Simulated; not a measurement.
Method: DFT PBE, scalar-relativistic, plane waves, PAW. All cells share a 420 eV cutoff and Γ-centred k meshes spaced at most about 0.3 Å⁻¹ (about 0.25 or finer for metals, 2π included). No spin polarisation.

All energies are static (0 K, no zero-point motion).

Problem. Which of these relaxed structures of Zn5Ge2O is the lowest in energy?
A.

```cif
data_structure
_symmetry_space_group_name_H-M 'P4/mmm'
_symmetry_Int_Tables_number 123
_cell_length_a 3.7023
_cell_length_b 3.7023
_cell_length_c 10.1802
_cell_angle_alpha 90.000
_cell_angle_beta 90.000
_cell_angle_gamma 90.000
_cell_volume 139.54
loop_
_atom_site_label
_atom_site_type_symbol
_atom_site_symmetry_multiplicity
_atom_site_Wyckoff_symbol
_atom_site_fract_x
_atom_site_fract_y
_atom_site_fract_z
_atom_site_occupancy
Zn1 Zn 2 h 0.50000 0.50000 0.25430 1
Zn2 Zn 1 b 0.00000 0.00000 0.50000 1
Zn3 Zn 1 c 0.50000 0.50000 0.00000 1
Zn4 Zn 1 d 0.50000 0.50000 0.50000 1
Ge1 Ge 2 g 0.00000 0.00000 0.81230 1
O1 O 1 a 0.00000 0.00000 0.00000 1
```

B.

```cif
data_structure
_symmetry_space_group_name_H-M 'C2'
_symmetry_Int_Tables_number 5
_cell_length_a 8.7356
_cell_length_b 6.7183
_cell_length_c 5.1501
_cell_angle_alpha 90.000
_cell_angle_beta 107.047
_cell_angle_gamma 90.000
_cell_volume 288.97
loop_
_atom_site_label
_atom_site_type_symbol
_atom_site_symmetry_multiplicity
_atom_site_Wyckoff_symbol
_atom_site_fract_x
_atom_site_fract_y
_atom_site_fract_z
_atom_site_occupancy
Zn1 Zn 2 b 0.50000 0.71361 0.50000 1
Zn2 Zn 2 a 0.50000 0.08932 0.00000 1
Zn3 Zn 2 b 0.50000 0.27037 0.50000 1
Zn4 Zn 4 c 0.20706 0.16064 0.12308 1
Ge1 Ge 4 c 0.77933 0.81296 0.69988 1
O1 O 2 a 0.50000 0.80051 0.00000 1
```

C.

```cif
data_structure
_symmetry_space_group_name_H-M 'P4/mmm'
_symmetry_Int_Tables_number 123
_cell_length_a 5.6178
_cell_length_b 5.6178
_cell_length_c 4.1720
_cell_angle_alpha 90.000
_cell_angle_beta 90.000
_cell_angle_gamma 90.000
_cell_volume 131.67
loop_
_atom_site_label
_atom_site_type_symbol
_atom_site_symmetry_multiplicity
_atom_site_Wyckoff_symbol
_atom_site_fract_x
_atom_site_fract_y
_atom_site_fract_z
_atom_site_occupancy
Zn1 Zn 4 j 0.72519 0.72519 0.00000 1
Zn2 Zn 1 b 0.00000 0.00000 0.50000 1
Ge1 Ge 2 e 0.50000 0.00000 0.50000 1
O1 O 1 a 0.00000 0.00000 0.00000 1
```

Solution. B. The next of these, C, lies 75 meV/atom higher. Forms: B C2; C P4/mmm; A P4/mmm. Counting Ge or Zn atoms around O (for each partner element, those within 1.25 times its shortest distance or 1.15 times the sum of covalent radii, where it is the nearest in units of that sum or under 1.3): B has O 3; C has O 6; A has O 2. All come from invented guesses. The lowest form computed isn't among them: it has space group P-3m1 (No. 164), 15.4 Å³/atom and lies 21 meV/atom below the best shown.

Cells relaxed within their symmetry can be saddle points. Some candidate types were left out of the draw beforehand, so a known form may be missing.
